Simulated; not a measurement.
input.yaml

```yaml
crystal:
  lattice:
    - [2.9173859246, 0.0, 0.0]
    - [0.0, 2.9173859246, 0.0]
    - [0.0, 0.0, 2.9173859246]
  atoms:
    - { symbol: Hf, position: [0.0, 0.0, 0.0] }
hamiltonian:
  xc: pbe
  pseudopotentials:
    kind: paw
    paw:
      Hf: "pseudopotentials/Hf.paw"
basis:
  ecutwfc: 420
  fft_grid_basis: typed
kpoints:
  mp_grid: { grid: [18, 18, 18], shift: [0, 0, 0] }
magnetization:
  spin_polarized: false
scf:
  occupations: { method: fermi_dirac, width: 0.1 }
```

and its output:

```
Engine: dft, x86_64-unknown-linux-gnu
Pseudopotentials: kind: paw
Pseudopotential: Hf, paw, valence charge 26, recommended cutoff 420 eV (normal) 
Functional definition: PBE
  parameter kappa = 0.804
  parameter beta = 0.06672455060314922
  exchange = pbe_x(kappa = kappa, mu = beta*pi^2/3)
  correlation = pbe_c(beta = beta)
Crystal: 1 atoms, lattice volume = 24.830 Å³
Basis set: ecut = 420 eV, 461 PW (Γ)
Bands: 17, of which v1, the nominal top of the filled ones, is band 13 counted from 1 (12 counted from 0)
Symmetry: 48 space group operations
Space group: Pm-3m (ITA 221), of the structure as read, at distance tolerance 2.9e-5 Å
k-points: 220 of 5832
Non-local potential: Hf, projectors of the file, l = 0: 3, l = 1: 2, l = 2: 2, l = 3: 3
PAW form: soft (Blöchl's): semilocal exchange-correlation on the pseudo side does not see the compensation charge
PAW one-centre angular grid: Hf, 590 points (default); XC on 64 Gauss nodes
Initial density: superposition of atomic densities (neutral atoms: chi_scale 0, normalization atom), corrected by the library's trained network
Initial wavefunctions: pseudopotential atomic-orbital guess
Functional: x = pbe(κ = 0.804, μ = 0.2195149727645171), c = pbe(β = 0.06672455060314922)
SCF iter   1: F=—  HF=-15720.309248 eV  |F-HF|=—  |Δ(HF+E_count)|=         —  Δρ=3.26e-3  dr2=2.45e-3  ethr=1.77e-3  ⟨swp⟩=5.0  Hψ=16247  notcnv=0
SCF iter   2: F=—  HF=-15720.309048 eV  |F-HF|=—  |Δ(HF+E_count)|=   2.00e-4  Δρ=2.07e-3  dr2=1.12e-3  ethr=9.44e-6  ⟨swp⟩=2.0  Hψ=6881  notcnv=0
SCF iter   3: F=—  HF=-15720.309045 eV  |F-HF|=—  |Δ(HF+E_count)|=   2.64e-6  Δρ=5.98e-4  dr2=7.36e-5  ethr=4.31e-6  ⟨swp⟩=2.0  Hψ=5756  notcnv=0
SCF iter   4: F=—  HF=-15720.308911 eV  |F-HF|=—  |Δ(HF+E_count)|=   1.35e-4  Δρ=2.29e-4  dr2=6.01e-6  ethr=2.83e-7  ⟨swp⟩=2.1  Hψ=6730  notcnv=0
SCF iter   5: F=—  HF=-15720.308920 eV  |F-HF|=—  |Δ(HF+E_count)|=   9.36e-6  Δρ=9.87e-5  dr2=2.25e-6  ethr=2.31e-8  ⟨swp⟩=2.0  Hψ=6676  notcnv=0
SCF iter   6: F=-15720.308920 eV  HF=-15720.308920 eV  |F-HF|=6.80e-10  |Δ(HF+E_count)|=   4.97e-7  Δρ=7.21e-6  dr2=7.26e-9  ethr=3.85e-10  ⟨swp⟩=2.7  Hψ=13454  notcnv=0
SCF 1 converged in 6 iterations: F = -15720.308920 eV  dr2 = 7.26e-9
SCF converged after 6 iterations
Free energy (F): -15720.308920 eV
Harris-Foulkes:  -15720.308920 eV  (|F-HF|=6.80e-10)
Internal energy: -15720.250432 eV  (E = F + TS)
E sigma→0 (E₀):  -15720.279676 eV
Entropy (-TS):   -0.058487 eV (-58.487 meV/atom)
Fermi energy:    17.272646 eV
--- Per-component energies (eV) ---
  E_band       = -25.381475
  E_kinetic    = 426.076559
  E_local      = -5518.807745  (includes V_loc(G=0)·N_el)
  E_nonlocal   = -1244.218533
  E_hartree    = 2578.474197
  E_xc         = -300.130543
  E_vxc        = -266.197641  (∫ρ·V_xc dr)
  E_paw        = -6928.175891  (= ΣΔE_a)
  E_vpaw       = 1420.824756  (= ΣTr[D̂ρ^β])
  E_aug_tail   = -0.000001  (compensation charges beyond the density's cutoff)
  E_ewald      = -4733.468475
  E_smearing   = -0.058487  (= −TS)
  E_closure    = -0.000000  (closes the sum)
  Σ components = -15720.308920   (vs F -15720.308920, Δ=0.00e0)
```

The run behind this took 7 s of wall time on one thread (processor not recorded). The program was a development build.
